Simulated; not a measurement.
Level of theory: DFT PBE, scalar-relativistic, plane waves, PAW. All cells share a 420 eV cutoff and Γ-centred k meshes spaced about 0.3 Å⁻¹ or finer (0.25 for metals, 2π included). No spin polarisation.

This relaxed Ta₅AlB₂ cell comes from a structure search over trial cells.

```
Ta Al B
1.0
    -3.14735    3.14735    5.88294
     3.14735   -3.14735    5.88294
     3.14735    3.14735   -5.88294
Ta Al B
10 2 4
Cartesian
  1.0572 4.2045 1.5889
  1.0572 4.2045 -1.5889
  2.0902 -1.0572 4.2940
  2.0902 -1.0572 7.4719
  2.0902 1.0572 1.5889
  2.0902 1.0572 -1.5889
  1.0572 2.0902 4.2940
  1.0572 2.0902 7.4719
  0.0000 0.0000 5.8829
  0.0000 0.0000 0.0000
  0.0000 0.0000 2.9415
  0.0000 0.0000 8.8244
  2.3922 0.7551 5.8829
  0.7551 2.3922 0.0000
  3.9025 0.7551 0.0000
  -0.7551 2.3922 5.8829
```

**Question.** Is this structure dynamically stable?

**Answer.** As far as tested, yes. The phonons at Γ show no imaginary mode. (Phonon run: 8×8×8 k mesh, Gaussian smearing of 0.10 eV.) After random moves of the atoms it relaxes back. Other q points weren't tested. The optical modes at Γ run from 106 to 565 cm⁻¹. Ta on a site of symmetry m has 3 B at 2.43–2.47 Å, 2 Al at 2.70 Å and 11 Ta at 2.83–3.43 Å; around Ta on a site of symmetry 4/m lie 4 B at 2.51 Å, 8 Ta at 2.83 Å and 2 Al at 2.94 Å; around Al lie 8 Ta at 2.70 Å and 2 Ta at 2.94 Å; B has 1 B at 2.14 Å and 8 Ta at 2.43–2.51 Å.

These runs have no spin–orbit coupling, which can matter for Ta. Phonons of metals hang on the k mesh and the smearing.

Wall-clock times, where recorded: PBE cell relaxation (16 atoms), 2.2 min on one thread; PBE phonon run, 33 min on 3 threads. They ran on AMD EPYC 9R45 (Zen 5). Launch command of the longer: `dft run input.yaml --threads 3 --pin off --max-ram 7680MiB --backend cpu --events-out ev --progress --plain --runs-dir out`. The times give a sense of scale, and aren't a controlled comparison. The hosts were shared with other jobs. The program was a development build.
